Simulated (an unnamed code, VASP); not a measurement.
## Two plane-wave programs on BN

Contents of POSCAR:

```
BN
1.0
    2.5050000000      0.0000000000      0.0000000000
   -1.2525000000      2.1693936365      0.0000000000
    0.0000000000      0.0000000000     28.0000000000
B N
1 1
Direct
    0.3333333333      0.6666666667      0.5051071429
    0.6666666667      0.3333333333      0.4948928571
```

The input INCAR.step1:

```
PREC = Accurate
ENCUT = 520
ISMEAR = 0
SIGMA = 0.02
LREAL = False
LASPH = True
NELM = 80
LDIPOL = True
IDIPOL = 3
DIPOL = 0.5 0.5 0.500
NBANDS = 11
GGA = PE
ALGO = Normal
EDIFF = 1E-4
LWAVE = True
LCHARG = False
```

INCAR.step2

```
PREC = Accurate
ENCUT = 520
EDIFF = 1E-6
ISMEAR = 0
SIGMA = 0.02
LREAL = False
LASPH = True
NELM = 80
ALGO = Normal
ISIF = 2
LWAVE = False
LCHARG = True
LDIPOL = True
IDIPOL = 3
DIPOL = 0.5 0.5 0.500
METAGGA = R2SCAN
LMIXTAU = True
LELF = True
LVHAR = True
LVACPOTAV = True
NBANDS = 11
ISTART = 1
```

The input KPOINTS:

```
Automatic mesh
0
Gamma
  12 12 1
```

Input for the unnamed code:

```yaml
crystal:
  lattice:
    - [2.505, 0.0, 0.0]
    - [-1.2525, 2.1693936365, 0.0]
    - [0.0, 0.0, 28.0]
  atoms:
    - { symbol: B, position: [0.3333333333, 0.6666666667, 0.5051071429] }
    - { symbol: "N", position: [0.6666666667, 0.3333333333, 0.4948928571] }
  periodic: [true, true, false]
basis:
  ecutwfc: 500
kpoints:
  mp_grid: { grid: [12, 12, 1] }
hamiltonian:
  xc: r2scan
scf:
  occupations: { method: gaussian, width: 0.02 }
output:
  forces: true
  stress: true
  eigenvalues: true
```

Alike in both runs: task single point; functional r2SCAN; k mesh 12 × 12 × 1; occupations gaussian, width 0.02 eV; no spin polarisation.

|  | VASP | unnamed code |
| --- | --- | --- |
| version | VASP 6.6.1 | unnamed code |
| potentials or method | VASP PAW PBE potentials, release 64 (B, N) | scalar-relativistic, plane waves, PAW |
| plane-wave cutoff (eV) | 520 | 500 |
| valence electrons in the cell | 8 | 8 |

|  | VASP | unnamed code | unnamed code less VASP |
| --- | --- | --- | --- |
| gap on the k mesh at the Fermi level (eV) | 4.10 | 4.12 | +0.015 |
| least direct gap on the mesh (eV) | 4.82 | 4.82 | -0.004 |
| rms of the force components (eV/Å) | 2.548 | 2.551 | +0.0027 |

Atom by atom the forces differ by 0.003 eV/Å (rms over components). With one functional, cell and mesh, what is left measures potentials, basis and numerics.

Caveats: the PAW data sets were made with another functional, which shifts forces and pressure a little (VASP). r2SCAN opens gaps a little over a GGA but as a rule still falls short of measured ones.

Run times:

- unnamed code: 2.5 s of wall time on 4 threads of an Arm Neoverse V1, started by `dft run input.yaml --threads 4 --pin off --max-ram 12288MiB --backend cpu --events-out ev --progress --plain --runs-dir out`.

Each run was timed once on a shared host, so it is rough. A run may also have computed things that aren't shown. The unnamed code was a development build.
